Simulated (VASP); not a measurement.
Input of a VASP 6.6.1 run:

POSCAR

```
ZrS2
1.0
    4.2754000000      0.0000000000      0.0000000000
   -2.1377000000      3.7026100000      0.0000000000
    0.0000000000      0.0000000000      3.6090000000
Zr S
1 2
Direct
    0.6666700000      0.3333300000      0.5000000000
    0.0000000000      0.0000000000      0.5000000000
    0.3333300000      0.6666700000      0.0000000000
```

Contents of INCAR.step1:

```
SYSTEM = ZrS2
PREC = Accurate
ENCUT = 520
EDIFF = 1E-5
ISMEAR = -1
SIGMA = 0.05
LREAL = .False.
LASPH = .True.
NELM = 80
ALGO = Normal
ISIF = 2
LWAVE = .True.
GGA = PE
```

Contents of INCAR.step2:

```
SYSTEM = ZrS2
PREC = Accurate
ENCUT = 520
EDIFF = 1E-7
ISMEAR = -1
SIGMA = 0.05
LREAL = .False.
LASPH = .True.
NELM = 80
ALGO = Normal
ISIF = 2
LWAVE = .False.
LCHARG = .False.
GGA = PE
LHFCALC = .True.
HFSCREEN = 0.4
AEXX = 0.25
PRECFOCK = Fast
ISTART = 1
```

KPOINTS

```
Automatic mesh
0
Gamma
  4 4 4
  0 0 0
```

Potentials or basis: VASP PAW PBE potentials, release 64 (Zr_sv, S).

Launch:

```console
$ cat potpaw_PBE.64/Zr_sv/POTCAR potpaw_PBE.64/S/POTCAR > POTCAR
$ cp INCAR.step1 INCAR
$ mpirun -np 1 vasp_std > vasp.out
$ cp INCAR.step2 INCAR
$ mpirun -np 1 vasp_std > vasp.out
```

**Question.** Predict the pressure.

**Answer.** -1.8 GPa.

**Question.** What does it give for the band gap on the k mesh?

**Answer.** 0.31 eV, direct.

Stress tensor (GPa, compression positive):
```
-3.16 -0.01  0.00
-0.01 -3.16  0.00
 0.00  0.00  1.03
```

Caveat: the k mesh is coarse (spacing up to 0.44 Å⁻¹), so the values aren't converged, least of all with exact exchange; the PAW data sets were made with another functional, which shifts forces and pressure a little. A k mesh can miss the band edges.

The HSE(alpha single point behind this (3 atoms in its input) took 7.6 min (wall time) on one MPI rank of AMD EPYC 9R45 (Zen 5). The host was shared with other jobs, which can slow a run.
